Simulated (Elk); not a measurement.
## An alchemical path at a fixed count of electrons

In a virtual crystal each site holds one averaged atom with a fractional nuclear charge, a model of a random alloy or of doping without local disorder.

The cell is held:

```
cell (Å)
  0.0000 2.1113 2.1113
  2.1113 0.0000 2.1113
  2.1113 2.1113 0.0000
atom  nuclear charge  fractional position
  1  73.00  0.0000 0.0000 0.0000
  2  6.00  0.5000 0.5000 0.5000
```

The cell is a prototype at a set volume, not relaxed; it needn't be the stable phase.

All numbers are LDA results (with spin–orbit coupling) from Elk 11.2.3 (with local patches), with a Γ-centred 12×12×12 k mesh, Fermi–Dirac smearing of 0.027 eV, R·Kmax = 7.5, lmax = 8, sphere radii Ta 1.90, C 1.90 bohr, no spin polarisation. Methods: all-electron APW+lo with Dirac cores.

Elk adds spin–orbit coupling in a second variation, which leaves splittings of heavy p states low (gaps of thallium halides came out 0.2 eV above those of Dirac's equation). Elk's basis wasn't converged run by run.

Atoms 1, 2 change charge, one up and one down. A fractional atom takes the basis of the next heavier element. N(EF) comes from the interpolated density of states, gaps from the mesh and a band path.

| charges | gap (eV) | N(EF), interpolated DOS (states/eV/atom) | sphere electrons − Z, atom 1 | interstitial electrons |
| --- | --- | --- | --- | --- |
| 72.00 (Hf), 7.00 (N) | 0.00 | 0.24 | ? | 3.653 |
| 72.50 (Hf–Ta), 6.50 (C–N) | 0.00 | 0.24 | -4.007 | ? |
| 73.00 (Ta), 6.00 (C) | 0.00 | 0.27 | -4.093 | 4.063 |

(1) What belongs in the row "72.50 (Hf–Ta), 6.50 (C–N)", column "interstitial electrons"?

(2) What belongs in the row "72.00 (Hf), 7.00 (N)", column "sphere electrons − Z, atom 1"?

Answers

(1) 3.859.

(2) -3.891.

Run times: 3 timed runs behind this (inputs of 2 atoms) took 3.8 to 3.9 min of wall time each, on one thread of Arm Neoverse N1. Launch command: `OMP_NUM_THREADS=1 elk`. The hosts were shared, so the times are rough.
